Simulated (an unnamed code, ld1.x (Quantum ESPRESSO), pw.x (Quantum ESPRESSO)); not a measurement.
Equation-of-state test of one PAW potential (holmium)

ld1.x (Quantum ESPRESSO) 7.5 input, shortened:

```
&input
   title='Ho', zed=67., rel=1, dft='PBE', iswitch=3,
   config='[Xe] 4f11 5d0 6s2 6p0'
 /
 &inputp
   pseudotype=3, lpaw=.true., tm=.true., lloc=-2, rcloc=1.95,
   nlcc=.true., new_core_ps=.true.,
   which_augfun='PSQ', rmatch_augfun_nc=.true.
 /
8
5S  1  0   2.00   0.00  1.65  1.85  0.0
6S  2  0   2.00   0.00  1.65  1.85  0.0
5P  2  1   6.00   0.00  2.00  2.55  0.0
6P  3  1   0.00   0.00  2.00  2.55  0.0
5D  3  2   0.00   0.00  3.25  4.10  0.0
5D  3  2   0.00   1.30  3.25  4.10  0.0
4F  4  3  11.00   0.00  1.10  1.50  0.0
4F  4  3   0.00   0.10  1.10  1.50  0.0
 &test
   configts(1)='4f11 5s2 5p6 5d0 6s2 6p0'
 /
```

Crystal test: sc Ho in pw.x 7.5, no spin, 10³ k-points, Fermi–Dirac smearing 0.01 Ry, cutoffs 170/900 Ry. The reference is all-electron LAPW (unnamed code) with the same functional, mesh and smearing; V0 and B0 come from Birch–Murnaghan fits to the pressures at five volumes. Errors are pseudo minus all-electron; Δ is the rms difference of the E(V) curves that follow from these fits, minima aligned, over ±6 % about the mean V0. Mesh and smearing are coarse, so the numbers serve the comparison and aren't converged zero-temperature values; the lattice is a test structure that the element need not adopt. Spin polarisation and strong correlation are left out, which matters for this element.

```json
{"V (Å³/atom)": "34.863", "P all-electron (GPa)": "0.61", "P pseudo (GPa)": "-0.29"}
{"V (Å³/atom)": "35.781", "P all-electron (GPa)": "0.27", "P pseudo (GPa)": "-0.57"}
{"V (Å³/atom)": "36.698", "P all-electron (GPa)": "-0.04", "P pseudo (GPa)": "-0.74"}
{"V (Å³/atom)": "37.615", "P all-electron (GPa)": "-0.31", "P pseudo (GPa)": "-0.95"}
{"V (Å³/atom)": "38.533", "P all-electron (GPa)": "-0.55", "P pseudo (GPa)": "-1.09"}
```

All-electron: a0 = 3.319 Å (V0 = 36.58 Å³/atom), B0 = 11.7 GPa.

Pseudopotential: mean pressure error (GPa): -0.72. The pressure does not cross zero within the volumes sampled, so no fit is given. The largest radius (4.10 bohr) exceeds half the bond length (3.14 bohr), so the spheres overlap, which is one possible source of error among others. This is a poor potential for the solid. Atomic configuration tests: test run stopped at test 3 of 7 (negative rho).

Q: At the middle volume, how do free energy and pressure move when the wave cutoff is lowered (ecutrho held at 900 Ry)?

A:

| cutoff (Ry) | shift of F (meV/atom) | shift of P (GPa) |
| --- | --- | --- |
| 76 | +128.6 | -1.01 |

The 6 pw.x runs together took about 42 min on one core of a shared server CPU.
